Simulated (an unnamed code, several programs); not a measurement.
CaO (zincblende), relaxed with r2SCAN in the unnamed code (plane waves, PAW): it is cubic, F-43m (No. 216); a = 5.213 Å in the conventional setting, 17.71 Å³ an atom. Ca is surrounded by 4 O at 2.26 Å; O is surrounded by 4 Ca at 2.26 Å. The cell was then scaled with its shape and fractional coordinates held. The structure was generated, not taken from experiment, and needn't be the ground state; spin polarisation is off.

```
V (Å³/atom)  E (meV/atom)
     16.650         17.99
     17.181          4.22
     17.713          0.00
     18.776         15.05
```

**Question.** Pass a cubic E = c₀ + c₁u + c₂u² + c₃u³, with u = V − 17.580 Å³, through these points.

**Answer.** c₀ = 0.23, c₁ = -3.710, c₂ = 15.199, c₃ = -1.4503 (meV and Å³).

**Question.** Where is the minimum, and what bulk modulus follows?

**Answer.** dE/du = 0 at u = +0.124, so V₀ = 17.70 Å³. B = V₀ d²E/dV² = 17.70 × (2c₂ + 6c₃u) = 17.70 × 29.316 = 519 meV/Å³, and 1 meV/Å³ is 0.16022 GPa: 83 GPa. A third-order Birch-Murnaghan fit to all five points gives 17.71 Å³ and 82 GPa.

**Question.** Predict the energy and the pressure at the withheld volume, 18.244 Å³.

**Answer.** With u = +0.664: E ≈ 4.04 meV and P = −dE/dV ≈ -2.33 GPa. The run gives 4.00 meV and, from its stress, -2.32 GPa.

Cost: 5 of the runs behind this (r2SCAN single point; inputs of 2 atoms) needed 1.2 to 1.4 s of wall time each (median 1.4 s), on 2 threads of Intel Xeon Platinum 8488C (Sapphire Rapids). Launch command: `dft run input.yaml --threads 2 --pin off --max-ram 2764MiB --backend cpu --events-out ev --progress --plain --runs-dir out`. The hosts were shared with other jobs. The unnamed code was a development build.
